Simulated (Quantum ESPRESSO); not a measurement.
**TiP in Quantum ESPRESSO: the effect of functional**

TiP:

```xyz
2
Lattice="0.0000 2.7753 2.7753 2.7753 0.0000 2.7753 2.7753 2.7753 0.0000" Properties=species:S:1:pos:R:3 pbc="T T T"
Ti    2.7753    2.7753    2.7753
P     1.3877    1.3877    1.3877
```

The cell was built by a generator and needn't be a form met in nature.

Alike in all runs:

```yaml
Program: Quantum ESPRESSO 7.5
Task: phonons
Cutoff: 612 eV
Density_cutoff: 4898 eV
k_mesh: 7 × 7 × 7
Occupations: cold, width 0.2 eV
Spin: no spin polarisation
```

Each run relaxes the cell or the atoms first.

| functional | potentials or basis | relaxed volume (Å³/atom) | highest phonon frequency (cm⁻¹) |
| --- | --- | --- | --- |
| LDA | GBRV 1.5 LDA | ? | ? |
| PBE | GBRV 1.5 PBE | 21.37 | 367 |
| PBEsol | GBRV 1.5 PBEsol | 20.67 | 383 |
| BLYP | GBRV 1.5 PBE | 22.34 | 349 |
| PW91 | GBRV 1.5 PBE | 21.35 | 367 |
| revPBE | GBRV 1.5 PBE | 21.70 | 358 |
| vdW-DF-cx | GBRV 1.5 PBE | 20.85 | 380 |

Problem. What does the run with functional LDA give?

Solution. Relaxed volume 20.16 Å³/atom; highest phonon frequency 394 cm⁻¹.

Caveats: the mesh is thin for the phonons of a metal; the potentials were made for another functional, which shifts forces and pressure (some runs).

Wall-clock times: PBE phonon run, 2.5 min; PW91 phonon run, 2.6 min; PBEsol phonon run, 2.6 min; LDA phonon run, 2.6 min; revPBE phonon run, 2.9 min; BLYP phonon run, 4.2 min; vdW-DF-cx phonon run, 6.9 min. They ran on one thread of Arm Neoverse V2. The times give a sense of scale, and aren't a controlled comparison. The hosts were shared, so the times are rough.
